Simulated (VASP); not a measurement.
# WS₂: relaxation of the cell

WS₂, P6_3/mmc (no. 194), 6 atoms in the cell. R2SCAN; PAW potentials W_sv, S (PBE set).

The cell is changed on purpose: volume scaled by 1.03.

What the run is for: cell; Relaxation passes: 3.

## Input

INCAR.step1:
```
SYSTEM = WS2
ALGO = Normal
EDIFF = 1E-6
EDIFFG = -0.002
EFERMI = MIDGAP
ENCUT = 690
GGA_COMPAT = .FALSE.
IBRION = 2
ISIF = 3
ISMEAR = 0
KPAR = 8
LASPH = .TRUE.
LCHARG = .FALSE.
LMIXTAU = .TRUE.
LREAL = .FALSE.
LWAVE = .FALSE.
METAGGA = R2SCAN
NELM = 120
NELMIN = 4
NSW = 80
POTIM = 0.5
PREC = Accurate
SIGMA = 0.03
```

INCAR.step4, as INCAR.step1 but for:
```
- EDIFFG = -0.002
- IBRION = 2
- ISIF = 3
- NELMIN = 4
- NSW = 80
- POTIM = 0.5
+ ISIF = 2
```

KPOINTS:
```
Automatic mesh
0
Gamma
  10 10 3
  0 0 0
```

POSCAR.step1:
```
WS2
1.0
    3.2114871963      0.0000000000      0.0000000000
   -1.6057435981      2.7812294959      0.0000000000
    0.0000000000      0.0000000000     12.6237704256
W S
2 4
Direct
    0.6666666667      0.3333333333      0.7500000000
    0.3333333333      0.6666666667      0.2500000000
    0.6666666667      0.3333333333      0.3750000000
    0.3333333333      0.6666666667      0.8750000000
    0.6666666667      0.3333333333      0.1250000000
    0.3333333333      0.6666666667      0.6250000000
```

Commands (each step's output is kept before the next begins):
```
cat potpaw_PBE.64/W_sv/POTCAR potpaw_PBE.64/S/POTCAR > POTCAR
cp INCAR.step1 INCAR
cp POSCAR.step1 POSCAR
mpirun -np 8 vasp_std > vasp.out
cp CONTCAR POSCAR
mpirun -np 8 vasp_std > vasp.out
cp CONTCAR POSCAR
mpirun -np 8 vasp_std > vasp.out
cp CONTCAR POSCAR
cp INCAR.step4 INCAR
mpirun -np 8 vasp_std > vasp.out
```

## Result

- Volume (A^3): 114.538
- Pressure left (GPa): 0.00
- Ionic steps: 18
- SCF steps in all: 236

Ionic steps (each pass sets up its plane waves anew for its first cell):

| Pass | Step | Energy (eV) | Largest force (eV/A) | Volume (A^3/atom) | Pressure (GPa) | SCF steps |
|---|---|---|---|---|---|---|
| 1 | 1 | -140.11188 | 0.5988 | 18.7923 | -4.16 | 21 |
| 1 | 2 | -139.91769 | 1.3929 | 17.4960 | 11.58 | 12 |
| 1 | 3 | -140.15486 | 0.0577 | 18.3898 | 0.00 | 12 |
| 1 | 4 | -140.15488 | 0.0461 | 18.3818 | 0.09 | 7 |
| 1 | 5 | -140.15753 | 0.0832 | 18.3911 | 0.19 | 9 |
| 1 | 6 | -140.15836 | 0.1181 | 18.3996 | 0.30 | 9 |
| 1 | 7 | -140.16037 | 0.1068 | 18.4507 | 0.26 | 9 |
| 1 | 8 | -140.16526 | 0.0739 | 18.6041 | 0.16 | 11 |
| 1 | 9 | -140.17032 | 0.0059 | 18.9119 | 0.03 | 11 |
| 1 | 10 | -140.17083 | 0.0203 | 19.0346 | -0.00 | 10 |
| 1 | 11 | -140.17084 | 0.0273 | 19.0638 | -0.01 | 9 |
| 1 | 12 | -140.17068 | 0.0644 | 19.1413 | -0.27 | 11 |
| 1 | 13 | -140.17111 | 0.0127 | 19.0978 | -0.12 | 9 |
| 1 | 14 | -140.17078 | 0.0325 | 19.0599 | 0.39 | 9 |
| 1 | 15 | -140.17115 | 0.0014 | 19.0882 | 0.00 | 8 |
| 2 | 16 | -140.17144 | 0.0022 | 19.0882 | 0.00 | 25 |
| 2 | 17 | -140.17144 | 0.0004 | 19.0896 | 0.01 | 4 |
| 3 | 18 | -140.17144 | 0.0014 | 19.0896 | -0.00 | 25 |

The volume after each pass is 19.0882, 19.0896, 19.0896 A^3/atom.

Limits: The layers (or molecules) are held by dispersion, which r2SCAN lacks or has only in part, so their distance isn't the crystal's.

VASP 6.6.1 took 1380 s on 8 cores (Intel Xeon Platinum 8259CL @ 2.50GHz (Skylake/Cascade Lake)), a shared host.
